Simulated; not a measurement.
```
O Li
1.0
     0.00000    2.22915    2.22915
     2.22915    0.00000    2.22915
     2.22915    2.22915    0.00000
O Li
1 2
Direct
  0.00000 0.00000 0.00000
  0.25000 0.25000 0.25000
  0.75000 0.75000 0.75000
```

```
orbitals        : r²SCAN
datasets        : all-electron datasets in plane waves (scalar-relativistic, Gaussian nuclei)
k mesh          : 4×4×4
empty bands     : 143
response cutoff : 200 eV
wave cutoff     : 4620 eV
frequencies     : contour deformation
q → 0 term      : analytic weight of Carrier, Rohra and Görling
band sums       : cut at the band count
```

Program: an electronic-structure code. The Kohn-Sham gap (from Γ to k = (0, -0.5, -0.5)) is 5.93 eV and the electronic dielectric constant on this mesh 2.5.

(1) By how much does G0W0 change the gap?

## Answers

(1) By +2.08 eV, to 8.00 eV. The valence edge moves by -1.42 eV (Z = 0.80) and the conduction edge by +0.66 eV (Z = 0.87).

The cell is a model at fixed atoms and needn't be the relaxed known crystal. Points k are given in fractions of the reciprocal vectors. The mesh is coarse, so these are values at the stated settings, not converged ones. Band sums or response are cut, so the gap isn't at its basis limit. The gap is read on the mesh, and the crystal's band edges can lie off it. With r²SCAN or HSE06 the Kohn-Sham levels are generalised ones.
